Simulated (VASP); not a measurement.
Runs of VASP 6.6.1 on MgTe2. It takes space group P4/mmm (No. 123, tetragonal). The conventional cell has a = 4.687 Å, b = 4.687 Å, c = 4.173 Å, α = 90.00°, β = 90.00°, γ = 90.00°. Around Mg (site symmetry 4/mmm) lie 8 Te at 3.14 Å. Around Te (site symmetry mmm) lie 4 Mg at 3.14 Å and 4 Te at 3.31 Å. The cell was built by a generator and needn't be a form met in nature.

```tsv
level	smearing	other keys	gap on the mesh (eV)	pressure (GPa)	relaxed volume (Å³/atom)
BLYP	fermi-dirac 0.05 eV	-	none	0.0	(b)
BLYP+D3	fermi-dirac 0.05 eV	-	none	0.0	31.05
BLYP	gaussian 0.02 eV	ISMEAR = 0; SIGMA = 0.02	none	0.0	32.72
BLYP+D4	fermi-dirac 0.05 eV	-	none	0.0	29.92
BLYP+D3(BJ)	fermi-dirac 0.05 eV	-	none	0.0	(a)
```

Alike in all rows: task relaxation of cell and atoms; potentials or basis VASP PAW PBE potentials, release 64 (Mg, Te); no spin polarisation; cell relaxed; k mesh 6 × 6 × 7; cutoff (eV) 600.

Question: Fill in the values left out.

Answer: (a) 29.09; (b) 32.74.

Caveats: the PAW data sets were made with another functional, which shifts forces and pressure a little; pairwise dispersion overbinds metals, which lowers pressure and volume (some runs).

A k mesh can miss the band edges, and the runs leave out spin-orbit coupling on Te.

A gap of «none» marks a metal or a gap under the smearing width.

Wall times with 3 atoms in the input: BLYP+D3 cell relaxation, 2.4 min; BLYP+D4 cell relaxation, 2.5 min; BLYP+D3(BJ) cell relaxation, 2.7 min; BLYP cell relaxation (2 runs), 3.6 to 4.1 min each. They ran on one MPI rank of AMD EPYC 7R13 (Zen 3). Launch command: `mpirun -np 1 vasp_std > vasp.out`. Each time covers all that its run computed. The hosts were shared with other jobs.
